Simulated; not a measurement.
These are results of DFT PBE, scalar-relativistic, plane waves, PAW, not measurements. Settings: cutoff 420 eV, Γ-centred meshes spaced at most about 0.3 Å⁻¹, and about 0.25 Å⁻¹ or finer for metals (2π included), Gaussian smearing. Spin is collinear in cells that carry moments; the others ran without spin or lost their moments.

Temperature and zero-point effects are left out.

Two relaxed structures of CsZn4Mo:

A. (no moments)

Space group P4/mmm (No. 123). a = 4.326 Å, b = 4.326 Å, c = 8.879 Å, α = 90.00°, β = 90.00°, γ = 90.00°
| atom | site | symmetry | x | y | z |
| --- | --- | --- | --- | --- | --- |
| Cs | 1a | 4/mmm | 0.0000 | 0.0000 | 0.0000 |
| Zn | 4i | 2mm. | 0.5000 | 0.0000 | 0.6542 |
| Mo | 1d | 4/mmm | 0.5000 | 0.5000 | 0.5000 |

B. (parallel moments up to 1.2 μB)

Space group P4/mmm (No. 123). a = 5.116 Å, b = 5.116 Å, c = 7.446 Å, α = 90.00°, β = 90.00°, γ = 90.00°
| atom | site | symmetry | x | y | z |
| --- | --- | --- | --- | --- | --- |
| Cs | 1a | 4/mmm | 0.0000 | 0.0000 | 0.0000 |
| Zn | 2h | 4mm | 0.5000 | 0.5000 | 0.8325 |
| Zn | 2e | mmm. | 0.5000 | 0.0000 | 0.5000 |
| Mo | 1d | 4/mmm | 0.5000 | 0.5000 | 0.5000 |

Problem. Which would you expect to be lower, and how large is the difference?

Solution. A is lower, by 219 meV/atom. A has space group P4/mmm (No. 123), 27.7 Å³/atom and no gap on its mesh; B has space group P4/mmm (No. 123), 32.5 Å³/atom and no gap. Counting all near atoms (those within 1.25 times the shortest distance at each site; a plus sign parts nearer from farther groups), A has Cs 8+4, Zn 3+4, Mo 8 and B has Cs 8+8, Zn 2, Mo 6. Their magnetic states differ too. The denser one is the lower, and pressure would at first widen the difference. Even the lower one lies +0.42 eV/atom against the reference forms of the elements (uncorrected), so neither is stable at this level. Both come from invented guesses.

The magnetic state reached may not be the lowest. Cells relaxed within their symmetry can be saddle points. Some types were kept out of the candidates beforehand, so the set may lack a known form.
